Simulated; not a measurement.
Level of theory: DFT PBE, scalar-relativistic, plane waves, PAW. All cells share a 420 eV cutoff and Γ-centred k meshes spaced about 0.3 Å⁻¹ or finer (0.25 for metals, 2π included). No spin polarisation.

All energies are static (0 K, no zero-point motion).

Two relaxed structures of GaSe4:

A.

```yaml
crystal:
  lattice:
    - [3.78935, 0.00000, 0.00000]
    - [-1.89467, 3.28167, 0.00000]
    - [0.00000, 0.00000, 21.97328]
  atoms:
    - { symbol: Ga, position: [0.00000, 0.00000, 0.05601] }
    - { symbol: Ga, position: [0.00000, 0.00000, 0.94399] }
    - { symbol: Se, position: [0.33333, 0.66667, 0.10978] }
    - { symbol: Se, position: [0.66667, 0.33333, 0.89022] }
    - { symbol: Se, position: [0.33333, 0.66667, 0.71508] }
    - { symbol: Se, position: [0.00000, 0.00000, 0.64449] }
    - { symbol: Se, position: [0.00000, 0.00000, 0.35551] }
    - { symbol: Se, position: [0.33333, 0.66667, 0.42624] }
    - { symbol: Se, position: [0.66667, 0.33333, 0.57376] }
    - { symbol: Se, position: [0.66667, 0.33333, 0.28492] }
```

B.

```yaml
crystal:
  lattice:
    - [5.55551, 0.00000, 0.00000]
    - [0.00000, 5.55551, 0.00000]
    - [0.00000, 0.00000, 9.46615]
  atoms:
    - { symbol: Ga, position: [0.00000, 0.00000, 0.75000] }
    - { symbol: Ga, position: [0.00000, 0.00000, 0.25000] }
    - { symbol: Se, position: [0.72755, 0.27245, 0.62482] }
    - { symbol: Se, position: [0.27245, 0.72755, 0.62482] }
    - { symbol: Se, position: [0.72755, 0.72755, 0.87518] }
    - { symbol: Se, position: [0.27245, 0.27245, 0.87518] }
    - { symbol: Se, position: [0.72755, 0.27245, 0.37517] }
    - { symbol: Se, position: [0.27245, 0.72755, 0.37517] }
    - { symbol: Se, position: [0.27245, 0.27245, 0.12483] }
    - { symbol: Se, position: [0.72755, 0.72755, 0.12483] }
```

Question: Which is lower in energy, and by how much?

Answer: A is lower, by 54 meV/atom. A has space group P-3m1 (No. 164), 27.3 Å³/atom and a gap of 0.41 eV on its mesh; B has space group P4_2/mcm (No. 132), 29.2 Å³/atom and no gap. Counting Se atoms around Ga (those within 1.25 times the shortest such distance or 1.15 times the sum of covalent radii), A has Ga 3 and B has Ga 4. B holds Se–Se pairs (shortest 2.36 Å); in A the shortest Se–Se distance is 2.68 Å, near bonding range too. Both come from trial cells of a structure search.

No dispersion correction is applied, so the spacing and binding between layers, chains or molecules are poorly described (P-3m1, P4_2/mcm), and this can change margins and order among such cells. Kohn–Sham gaps at this level usually fall short of measured ones. With atoms moved at random, A came back. B had no clear such test and can be a saddle point.

Timing: of two of the runs behind this (PBE cell relaxation; inputs of 10 atoms), the shorter needed 2.1 min of wall time and the longer 4.1 min, on one thread of Intel Xeon at 2.7 GHz. Launch command: `dft run input.yaml --threads 1 --pin off --max-ram 2560MiB --backend cpu --events-out ev --progress --plain --runs-dir out`. The hosts were shared, and the program was a development build.
